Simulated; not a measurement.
# Structures of Ta3Ge: which is lowest?

Plane-wave DFT with scalar-relativistic PAW potentials, cutoff 420 eV, Γ-centred meshes chosen by cell and gap, Gaussian smearing with energies taken to zero width. Every cell was relaxed (cell and atoms) in a run of its own, within the symmetry of its start. Functional: PBE.

Relaxed structures (starts from databases or built by putting these elements on another compound's sites):
A. Pm-3m, 4 atoms in the computed cell, a = 4.111 Å; sites (symmetry × multiplicity) Ta 4/mm.m × 3, Ge m-3m × 1; start: built
B. P4/mmm, 4 atoms in the computed cell, a = 4.375 Å, c = 3.623 Å; sites (symmetry × multiplicity) Ta 4/mmm × 1 + mmm. × 2, Ge 4/mmm × 1; start: built

Task: Rank them by energy. Could pressure change the order?

Result:
| structure | group | E − E(lowest) (meV/atom) | V (Å³/atom) | gap on mesh (eV) |
| --- | --- | --- | --- | --- |
| B | P4/mmm | 0.0 | 17.34 | 0.00 |
| A | Pm-3m | 28.2 | 17.36 | 0.00 |

B is lowest, 28 meV/atom under A. The two lowest differ in volume by under 3 %, too little for a first-order estimate of what pressure does to that pair (other pairs aren't weighed here); with rigid cells even 3 % in favour of the higher one would need about 9 GPa. Other structures may lie lower than all of these, and vibrations aren't counted.

Spin-orbit coupling is left out, which matters for the bands of heavy elements.

Of two timed runs behind this (PBE cell relaxation; inputs of 4 atoms), the shorter took 57 s of wall time and the longer 1.9 min, on one thread of Arm Neoverse V1. Launch command: `dft run input.yaml --threads 1 --pin off --max-ram 2560MiB --backend cpu --events-out ev --progress --plain --runs-dir out`. The hosts were shared, so the times are rough. The program was a development build.
